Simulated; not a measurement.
Computed with an electronic-structure code, DFT PBE, scalar-relativistic, plane waves, PAW. All cells share a 420 eV cutoff and Γ-centred k meshes spaced at most about 0.3 Å⁻¹ (about 0.25 or finer for metals, 2π included). Cells run with spin keep no moment; the others have no spin polarisation.

Each guess is relaxed in cell and atoms at zero pressure, on a coarse mesh first where it starts far from rest and then on a converged one. The steps can't lower the symmetry of the start, but it can rise. Energies are static (0 K, no zero-point motion).

Two unrelaxed guesses for Al₅VN₆:

A. (collinear spin from parallel moments)

```
Al V N
1.0
     3.30868    0.00000    0.00000
    -1.65434    2.86540    0.00000
     0.00000    0.00000   16.20917
Al V N
5 1 6
Direct
  0.00000 0.00000 0.00000
  0.33333 0.66667 0.83333
  0.66667 0.33333 0.66667
  0.33333 0.66667 0.33333
  0.66667 0.33333 0.16667
  0.00000 0.00000 0.50000
  0.66667 0.33333 0.91667
  0.00000 0.00000 0.75000
  0.33333 0.66667 0.58333
  0.66667 0.33333 0.41667
  0.00000 0.00000 0.25000
  0.33333 0.66667 0.08333
```

B. (collinear spin from parallel moments)

```
Al V N
1.0
     3.30868    0.00000    0.00000
     0.00000    3.30868    0.00000
     0.00000    0.00000   14.03755
Al V N
5 1 6
Direct
  0.00000 0.00000 0.66667
  0.50000 0.50000 0.83333
  0.00000 0.00000 0.00000
  0.50000 0.50000 0.16667
  0.00000 0.00000 0.33333
  0.50000 0.50000 0.50000
  0.00000 0.00000 0.83333
  0.50000 0.50000 0.00000
  0.00000 0.00000 0.16667
  0.50000 0.50000 0.33333
  0.00000 0.00000 0.50000
  0.50000 0.50000 0.66667
```

Question: Where do they end, and which end is lower?

Answer: A ends lower, by 26 meV/atom. A: P-3m1 at 12.8 Å³/atom → P-3m1 at 8.5 Å³/atom; B: P4/mmm at 12.8 Å³/atom → P4/mmm at 8.5 Å³/atom. Counting N atoms around Al and V (those within 1.25 times the shortest such distance or 1.15 times the sum of covalent radii), the end of A and the end of B both have Al 6, V 6. End of A. Conventional cell: a = 2.869 Å, c = 14.269 Å. Al on a site of symmetry -3m is surrounded by 6 N at 2.03 Å; around V lie 6 N at 2.10 Å, 6 V at 2.87 Å and 6 Al at 2.94 Å; N on its first site is surrounded by 6 Al at 2.03 Å; 4 more sites not described. End of B. Conventional cell: a = 2.866 Å, c = 12.439 Å. Al on a site of symmetry 4mm has 6 N at 2.03–2.12 Å, 8 Al at 2.87–2.89 Å and 4 V at 2.93 Å; around V lie 6 N at 2.03–2.14 Å, 4 V at 2.87 Å and 8 Al at 2.93 Å; N on a site of symmetry 4mm has 6 Al at 2.03–2.06 Å; 5 more sites not described.

Ends held by symmetry can be saddle points. For metals, differences of a few meV/atom aren't resolved.
